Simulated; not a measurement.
## Polymorphs of Zr2GeCl4

These are results of an electronic-structure code, DFT PBE, scalar-relativistic, plane waves, PAW, not measurements. Settings: cutoff 420 eV, Γ-centred meshes spaced at most about 0.3 Å⁻¹, and about 0.25 Å⁻¹ or finer for metals (2π included), Gaussian smearing. No spin polarisation.

Formation energies are uncorrected and refer to the elements' standard structures at the same level (Cl₂ as a molecule).

Temperature and zero-point effects are left out. Only the structures computed here compete, so a lower one can exist. No dispersion correction is applied, so the spacing and binding between layers, chains or molecules are poorly described (P3m1, Pm, P-3m1), and this can change margins and order among such cells.

Invented guesses were relaxed alike, and ends that match in structure were merged. ΔE counts from the first row. Coordination counts Cl atoms around Ge and Zr (those within 1.25 times the shortest such distance or 1.15 times the sum of covalent radii; a plus sign parts nearer from farther groups; the shortest distance is added where it is long for a bond; a slash parts the counts of unlike sites).

| # | reached from | type and space group | atoms | Å³/atom | coordination | ΔE (meV/atom) | gap on mesh (eV) |
| --- | --- | --- | --- | --- | --- | --- | --- |
| 1 | Nb2CuSe4 type (P3m1) | P3m1 (No. 156) | 7 | 27.0 | Zr 6, Ge 1+3 from 4.3 Å | 0 | 0.00 |
| 2 | random cell | Pm (No. 6) | 7 | 27.9 | Zr 4/6, Ge 6 from 3.3 Å | 31 | 0.00 |
| 3 | CrGa2S4 type (P-3m1) | P-3m1 (No. 164) | 7 | 24.0 | Zr 1+3, Ge 6 from 3.1 Å | 307 | 0.00 |

The lowest: Space group P3m1 (No. 156), trigonal, a = 3.333 Å, c = 19.636 Å. Zr on its first site has 6 Cl at 2.60 Å; Zr on its second site is surrounded by 6 Cl at 2.60 Å; Ge is surrounded by 6 Ge at 3.33 Å; around Cl on its first site lie 3 Zr at 2.60 Å; Cl on its second site has 3 Zr at 2.60 Å; 2 more sites not described. Its energy over the elements is −1.26 eV/atom. It lies below the elements, which doesn't yet make it stable against other compounds or structures. An observed structure of this formula, if there is one, may be missing.

```yaml
crystal:
  lattice:
    - [3.33336, 0.00000, 0.00000]
    - [-1.66668, 2.88678, 0.00000]
    - [0.00000, 0.00000, 19.63584]
  atoms:
    - { symbol: Zr, position: [0.00000, 0.00000, 0.31374] }
    - { symbol: Zr, position: [0.66667, 0.33333, 0.69935] }
    - { symbol: Ge, position: [0.00000, 0.00000, 0.00473] }
    - { symbol: Cl, position: [0.00000, 0.00000, 0.61038] }
    - { symbol: Cl, position: [0.66667, 0.33333, 0.40270] }
    - { symbol: Cl, position: [0.66667, 0.33333, 0.22496] }
    - { symbol: Cl, position: [0.00000, 0.00000, 0.78814] }
```

The second: Space group Pm (No. 6), monoclinic, a = 7.850 Å, b = 3.330 Å, c = 8.365 Å, β = 116.6°. Around Zr on its first site lie 4 Cl at 2.56–2.57 Å and 2 Ge at 2.81 Å; around Zr on its second site lie 6 Cl at 2.57–2.76 Å and 1 Ge at 2.97 Å; around Ge lie 3 Zr at 2.81–2.97 Å; Cl on its first site is surrounded by 2 Zr at 2.57 Å; 3 more sites not described. The shortest distance is 2.60 Å (Zr–Cl) in the first and 2.56 Å (Zr–Cl) in the second. Cells relaxed within their symmetry can be saddle points. Some structure types and database cells were kept out of the candidates from the start, so a known form may be missing.
